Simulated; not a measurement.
**A strain series on LuBi (zincblende): biaxial in x and y, z held**

Zincblende LuBi, relaxed with r2SCAN in a PAW code, then strained (biaxial in x and y, z held; changes of length per length, axes as in the cell below) with the atoms relaxed again within the symmetry that is left. Space group F-43m (No. 216), cubic; conventional cell a = 6.925 Å, 41.51 Å³ an atom. Lu has 4 Bi at 3.00 Å; Bi has 4 Lu at 3.00 Å. The calculation is spin-unpolarised, and the structure need not be a phase that has been made.

```xyz
2
Lattice="0.0000 3.4624 3.4624 3.4624 0.0000 3.4624 3.4624 3.4624 0.0000" Properties=species:S:1:pos:R:3 pbc="T T T"
Lu    0.0000    0.0000    0.0000
Bi    1.7312    1.7312    1.7312
```

Gaps are the least over each mesh (r2SCAN 6×6×6, HSE06 4×4×4 when unstrained) and the special points, which keep their unstrained names; stress is the change from the unstrained cell, compression positive.

```csv
strain (%),"gap, r2SCAN (eV)","gap, HSE06 (eV)","edges, HSE06","in-plane stress, r2SCAN (GPa)","energy rise, r2SCAN (meV/atom)"
0.0,1.814,2.138,X,0.00,0.0
+3.14,1.792,2.120,X,-2.21,19.4
+5.07,1.777,2.035,X → Γ,-3.33,48.6
```

Question: Estimate the row for a strain of +2.27 %.

Answer:
```csv
strain (%),"gap, r2SCAN (eV)","gap, HSE06 (eV)","edges, HSE06","in-plane stress, r2SCAN (GPa)","energy rise, r2SCAN (meV/atom)"
+2.27,1.799,2.125,X,-1.65,10.4
```

With HSE06 the edges change from X (direct) to X → Γ (indirect) between +3.14 and +5.07 %.

Spin-orbit coupling is left out; in compounds of Pb, Bi, Tl or Hg it can lower a gap by up to about 1 eV, split its edges or invert the bands.

The meshes of the hybrids are coarse, so their gaps aren't converged to the digits shown.

Wall time of the runs with 2 atoms in the input: r2SCAN single point (4 runs), 5.9 to 13 s each; HSE06 single point (4 runs), 38 s to 1.7 min each. They ran on 2 to 4 threads of Arm Neoverse N1 (where recorded). Launch command of the longest: `dft run input.yaml --threads 4 --pin off --max-ram 3686MiB --backend cpu --events-out ev --progress --plain --runs-dir out`. This isn't a like-for-like benchmark. Some hosts were shared, and the program was a development build.
